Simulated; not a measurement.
Structure: Ga₂AsP, ordered on the zincblende lattice (R3m) with 8 atoms a cell, at its r2SCAN minimum. Space group R3m (No. 160), trigonal; conventional cell a = 3.931 Å, c = 38.499 Å, 21.47 Å³ an atom. P has 4 Ga at 2.36–2.39 Å; P has 4 Ga at 2.37–2.39 Å; As has 4 Ga at 2.42–2.45 Å; Ga has 4 P at 2.37–2.39 Å; Ga has 3 P at 2.39 Å and 1 As at 2.45 Å; Ga has 4 As at 2.42–2.45 Å; Ga has 1 P at 2.36 Å and 3 As at 2.42 Å.

```cif
data_structure
_symmetry_space_group_name_H-M 'R3m:H'
_symmetry_Int_Tables_number 160
_cell_length_a 3.9314
_cell_length_b 3.9314
_cell_length_c 38.4989
_cell_angle_alpha 90.000
_cell_angle_beta 90.000
_cell_angle_gamma 120.000
_cell_volume 515.33
loop_
_atom_site_label
_atom_site_type_symbol
_atom_site_symmetry_multiplicity
_atom_site_Wyckoff_symbol
_atom_site_fract_x
_atom_site_fract_y
_atom_site_fract_z
_atom_site_occupancy
P1 P 3 a 0.66667 0.33333 0.33220 1
P2 P 3 a 0.00000 0.00000 0.25107 1
As1 As 3 a 0.33333 0.66667 0.16781 1
As2 As 3 a 0.66667 0.33333 0.08228 1
Ga1 Ga 3 a 0.00000 0.00000 0.31252 1
Ga2 Ga 3 a 0.33333 0.66667 0.23148 1
Ga3 Ga 3 a 0.66667 0.33333 0.14579 1
Ga4 Ga 3 a 0.00000 0.00000 0.06017 1
```

4 runs of a plane-wave code on this cell differ in the functional (and in the settings that go with it). Levels are in eV from each run's valence top; v1 is the last filled band, c1 the first empty one.

Run A, mean stress +0.8 GPa (compression positive):
```tsv
point	v2	v1	c1	c2
Γ	0.00	0.00	1.90	1.94
T	-0.10	-0.10	1.94	2.28
H₂	-2.38	-2.26	3.07	3.19
```

Run B, mean stress +2.6 GPa (compression positive):
```tsv
point	v2	v1	c1	c2
Γ	0.00	0.00	0.99	1.10
T	-0.10	-0.10	1.13	1.44
H₂	-2.22	-2.11	2.34	2.45
```

Run C, mean stress 0.0 GPa (compression positive):
```tsv
point	v2	v1	c1	c2
Γ	0.00	0.00	1.45	1.50
T	-0.11	-0.11	1.49	1.82
H₂	-2.30	-2.19	2.65	2.77
```

Run D, mean stress +0.6 GPa (compression positive):
```tsv
point	v2	v1	c1	c2
Γ	0.00	0.00	2.55	2.59
T	-0.11	-0.11	2.62	2.95
H₂	-2.42	-2.28	3.75	3.86
```

Q: Match the runs to PBE, r2SCAN, HSE06, PBE0.

A: A is HSE06, B is PBE, C is r2SCAN, D is PBE0. In order of the gap: PBE 0.99, r2SCAN 1.45, HSE06 1.90, PBE0 2.55 eV. The stress vanishes for r2SCAN, which relaxed the cell.

Simulation only: spin-unpolarised, and no claim that this is the phase found in nature.

The runs are scalar-relativistic, without spin-orbit coupling.

The stress of a hybrid is loosely converged in these runs.

Wall-clock times with 8 atoms in the input: PBE band structure, 24 s; r2SCAN single point, 36 s; r2SCAN relaxation, 98 s; PBE relaxation, 1.8 min; PBE0 single point, 4.2 min; HSE06 single point, 4.3 min. They ran on 4 threads of Arm Neoverse V1. Launch command: `dft run input.yaml --threads 4 --pin off --max-ram 6451MiB --backend cpu --events-out ev --progress --plain --runs-dir out`. Each time covers all that its run computed. The hosts were shared with other jobs. The program was a development build.
